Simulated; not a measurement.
**Zr started on an Al site next to H started in the widest void in wurtzite AlN, 97 atoms, charge +1**

All numbers come from an electronic-structure code (PAW, plane waves, no spin–orbit coupling) at the single k point (¼, ¼, ¼) without its symmetry partners. The atoms were relaxed with PBEsol in a fixed cell; other functionals are single points on those atoms unless said otherwise. The valence top and gap of the host come from its small cell on a dense mesh, with the band extrema sought between the mesh points, lined up by the mean potential, PBEsol gap 4.09 eV, HSE06 gap 5.54 eV. The charge correction uses an assumed dielectric constant of 8.5.

Relaxed structure:

```xyz
97
Lattice="9.3414 0.0000 0.0000 0.0000 10.7866 0.0000 0.0000 0.0000 9.9671" Properties=species:S:1:pos:R:3 pbc="T T T"
Al    1.5467    0.8906    2.4710
Al    1.5433    0.8909    7.4680
Al    9.3351    3.5906    2.4701
Al    9.3339    3.5879    7.4647
Al    4.6688    0.8963    2.4718
Al    4.6715    0.8932    7.4650
Al    3.0635    3.5728    2.4227
Al    3.0869    3.5754    7.4964
Al    1.5657    6.2891    2.4715
Al    1.5538    6.2970    7.4607
Al    0.0017    8.9837    2.4701
Al    9.3401    8.9867    7.4670
Al    7.7931    0.8852    2.4712
Al    7.7901    0.8959    7.4627
Al    6.2807    3.5599    2.4173
Al    6.2440    3.5820    7.4910
Al    4.6641    6.3525    2.4231
Al    4.6732    6.3272    7.4965
Al    3.1064    9.0108    2.4718
Al    3.1125    9.0051    7.4647
Al    7.7879    6.2973    2.4698
Al    7.7887    6.2955    7.4686
Al    6.2357    9.0016    2.4718
Al    6.2309    9.0046    7.4684
Al    9.3368    1.7934    4.9660
Al    9.3392    1.7967    9.9524
Al    3.0763    1.7019    4.9882
Al    3.1105    1.7801    9.9489
Al    1.4903    4.4831    4.9864
Al    1.5430    4.5006    9.9387
Al    9.3329    7.1964    4.9734
Al    0.0026    7.1921    9.9563
Al    6.2519    1.7445    4.9735
Al    6.2298    1.7798    9.9468
Al    4.6726    4.4942    9.9644
Al    3.0861    7.2728    4.9852
Al    3.1012    7.2059    9.9408
Al    1.5322    9.8823    4.9728
Al    1.5524    9.8875    9.9501
Al    7.8158    4.5000    4.9770
Al    7.7943    4.5013    9.9471
Al    6.2891    7.2743    4.9899
Al    6.2412    7.2036    9.9504
Al    4.6760    9.8924    4.9658
Al    4.6711    9.8874    9.9549
Al    7.8053    9.8958    4.9720
Al    7.7893    9.8870    9.9497
N     9.3389    1.7997    1.8865
N     9.3394    1.7998    6.8666
N     3.1094    1.7802    1.8776
N     3.1085    1.7898    6.8820
N     1.5307    4.4956    1.8647
N     1.5545    4.4917    6.8788
N     0.0062    7.1852    1.8931
N     9.3399    7.1889    6.8693
N     6.2327    1.7736    1.8769
N     6.2270    1.8002    6.8718
N     4.6925    4.4835    1.9453
N     4.6622    4.5003    6.9236
N     3.0981    7.2216    1.8670
N     3.1163    7.1984    6.8777
N     1.5497    9.8890    1.8812
N     1.5509    9.8853    6.8723
N     7.7969    4.5034    1.8758
N     7.7760    4.4955    6.8738
N     6.2423    7.2046    1.8783
N     6.2325    7.1996    6.8829
N     4.6722    9.8885    1.8903
N     4.6724    9.8892    6.8661
N     7.7926    9.8841    1.8813
N     7.7892    9.8889    6.8720
N     1.5247    0.8687    4.3738
N     1.5507    0.8981    9.3623
N     9.3230    3.5892    4.3734
N     9.3374    3.5926    9.3563
N     4.6698    0.9057    4.3806
N     4.6708    0.8964    9.3601
N     2.9533    3.4612    4.3487
N     3.1137    3.5937    9.3907
N     1.5614    6.2905    4.4010
N     1.5561    6.2939    9.3562
N     9.3380    8.9743    4.3752
N     0.0001    8.9844    9.3640
N     7.7993    0.8867    4.3731
N     7.7875    0.8974    9.3590
N     6.3302    3.5269    4.3292
N     6.2277    3.5929    9.3866
N     4.7029    6.5077    4.3491
N     4.6718    6.2949    9.3919
N     3.0992    9.0322    4.3757
N     3.1139    8.9982    9.3591
N     7.7795    6.2904    4.3821
N     7.7878    6.2938    9.3632
N     6.2487    9.0340    4.3755
N     6.2280    8.9952    9.3633
Zr    4.6310    4.5197    4.8480
H     3.1927    5.3524    3.4244
```

Chemical potentials μ are those of reference phases of the elements at zero temperature by the same functional (the usual solids, diamond for C, grey Sn, and the molecules H2, N2, O2, F2, Cl2, Br2 and S8).

```
functional  E(defect) − E(host) − Σ nμ + q·E_VBM (eV)  monopole (eV)  alignment (eV)  formation energy at E_F = VBM (eV)  moment (μB)                            wall time, shared host
    PBEsol                                       0.98           0.24            0.18                                1.40          1.0  2.2 min on 7 threads of Neoverse-V2 (relaxation)
```

Problem. Estimate the formation energy and moment that HSE06 gives on these atoms.

Solution. 0.97 eV at E_F = VBM (0.54 eV before the monopole term 0.24 eV and the alignment 0.19 eV), moment 1.0 μB.

HSE06 one-electron levels near the gap (the ten most localised at most), from the host's valence top, not corrected for the charge's images:

```csv
level (eV),spin,filling,atoms sharing it,element of the atom with most weight
-0.27,up,1.00,54.1,spread
-0.26,down,1.00,55.5,spread
-0.18,up,1.00,48.3,spread
-0.17,down,1.00,50.2,spread
0.47,up,1.00,7.9,H
2.83,down,0.00,5.2,H
5.44,up,0.00,4.3,Zr
5.45,down,0.00,4.3,Zr
5.55,up,0.00,5.4,Zr
5.60,down,0.00,6.5,Zr
```

All elements are taken at their own reference at once; growth conditions shift these energies, within the limits that competing phases set.

One k point and a cell of this size can leave errors of several tenths of an eV in such numbers.

The unpaired electron belongs to hydrogen, not zirconium. The filled spin-up level at 0.47 eV lies low in the gap and its empty spin-down partner at 2.83 eV near the middle, both with most weight on H, as expected for a singly occupied 1s state split by exchange. The relaxed geometry agrees: H remains in the void with no nitrogen at N–H bonding distance, so it is not the bound proton usual for positively charged hydrogen in nitrides. The pair is therefore best read as Zr⁺ beside nearly neutral H. Zirconium has one valence electron more than the aluminium it replaces, and giving it up leaves a formally d⁰ Zr(IV) ion. The lower formation energy in HSE06 than in PBEsol probably reflects mainly a deeper valence top, which favours a positive charge state. Isolated interstitial hydrogen in AlN is known to favour the proton or hydride over the neutral atom, so this paramagnetic state may be only metastable against changes of charge; the single charge state computed cannot settle that.
